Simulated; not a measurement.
**A Y vacancy and a N vacancy, 5.43 Å apart on the ideal sites in rocksalt YN, 62 atoms, charge 0**

All numbers come from an electronic-structure code (PAW, plane waves, no spin–orbit coupling) at the single k point (¼, ¼, ¼) without its symmetry partners. The atoms were relaxed with PBEsol in a fixed cell; other functionals are single points on those atoms unless said otherwise. The valence top and gap of the host come from its small cell on a dense mesh, with the band extrema sought between the mesh points, lined up by the mean potential, PBEsol gap 0.07 eV, HSE06 gap 1.05 eV.

Cell: a = 9.713 Å, b = 9.713 Å, c = 9.713 Å, α = 90.00°, β = 90.00°, γ = 90.00°.

Nearest atoms after relaxation, from the placed atom (for vacancies from the middle of the vacant sites): Y at 1.15 Å, N at 1.16 Å, Y at 2.68 Å, Y at 2.68 Å, N at 2.69 Å, N at 2.70 Å, N at 2.79 Å, Y at 2.80 Å.

Chemical potentials μ are those of reference phases of the elements at zero temperature by the same functional (the usual solids, diamond for C, grey Sn, and the molecules H2, N2, O2, F2, Cl2, Br2 and S8).

```tsv
functional	E(defect) − E(host) − Σ nμ + q·E_VBM (eV)	monopole (eV)	alignment (eV)	formation energy at E_F = VBM (eV)	moment (μB)	wall time, shared host
PBEsol	10.24	0.00	0.00	10.24	0 (no spin)	83 s on 7 threads of Neoverse-V2 (relaxation)
HSE06	10.53	0.00	0.00	10.53	0 (no spin)	6.3 min on 7 threads of Neoverse-V2
```

HSE06 one-electron levels near the gap (the ten most localised at most), from the host's valence top:

| level (eV) | spin | filling | atoms sharing it | element of the atom with most weight |
| --- | --- | --- | --- | --- |
| 0.00 | both | 2.00 | 6.4 | N |
| 0.74 | both | 0.00 | 12.3 | Y |

The runs had no spin polarisation though PBEsol leaves holes or close levels at the Fermi level; a state of higher spin may be lower.

All elements are taken at their own reference at once; growth conditions shift these energies, within the limits that competing phases set.

One k point and a cell of this size can leave errors of several tenths of an eV in such numbers.
